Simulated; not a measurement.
## A series in volume per atom on FeO

Periodic Kohn-Sham DFT of a crystal at fixed atoms; pressure and stress are positive in compression; the energy is the free energy less that of spherical unpolarised free atoms; site moments are those in the method's own spheres, positive along +z. The results are calculated, by an electronic-structure code.

Cell of the first row (space group F-43m, No. 216):
```
FeO
1.0
      0.0000     2.2700     2.2700
      2.2700     0.0000     2.2700
      2.2700     2.2700     0.0000
Fe O
1 1
Direct
  0.00000 0.00000 0.00000
  0.25000 0.25000 0.25000
```

Settings of every row: method frozen-core PAW; functional PBE; relativity scalar; k mesh 13x13x13; filling fermi-dirac; smearing width 0.08 eV; wave cutoff 420 eV; paw set soft_2.

Atom:
```
element  start moment (bohr magneton)
     Fe                             3
      O                             0
```

Limits: semilocal functional can close the gap of open d or f salts; the cell comes from a prototype or a list of computed structures and needn't be the stable phase; with one magnetic atom in the cell only parallel moments are possible.

```
row  volume per atom (Å³)  pressure (GPa)  cell moment (bohr magneton)
  1                11.698           6.429                        4.001
  2                11.941               ?                            ?
  3                12.185           0.009                         4.01
  4                12.429          -2.729                        4.012
  5                12.672          -5.189                        4.014
```

Question: what pressure should row 2 give?

Worked fit of pressure. Take u = (V_r/V)^(2/3) − 1 with V_r = 12.307 Å³ an atom, which is twice the finite (Eulerian) strain; such expansions in the strain, on which the Birch-Murnaghan equation of state is built, carry the rest volume and the bulk modulus. The shown rows have u = 0.03441, 0.00666, -0.00655, -0.0193. Least squares give pressure = −1.397 + 207.563 × u + 577.2 × u² GPa; a straight line predicts inner rows, each left out in turn, worse (root mean square 0.25 against 0.0056 GPa). The rows lie off it by 0.000, -0.002, 0.003, -0.001. The pressure vanishes at u = 0.0066, or V = 12.19 Å³ an atom, and there the bulk modulus at fixed shape and fractions is B = −V dP/dV = (2/3)(1 + u) dP/du = 144 GPa. The withheld row has u = 0.02033, so the fit gives −1.397 + 207.563 × (0.02033) + 577.2 × (0.02033)² = 3.061 GPa.

The calculation gave 3.054 GPa. The fit lies 0.007 GPa (0.06 % of the column's range) above it; its largest miss of a shown row is 0.003 GPa.

The other values of row 2: cell moment 4.006 bohr magneton.

Cost: 5 timed runs behind this (inputs of 2 atoms) took 9.9 to 24 s of wall time each (median 10 s), on one thread (processor not recorded). The program was a development build.
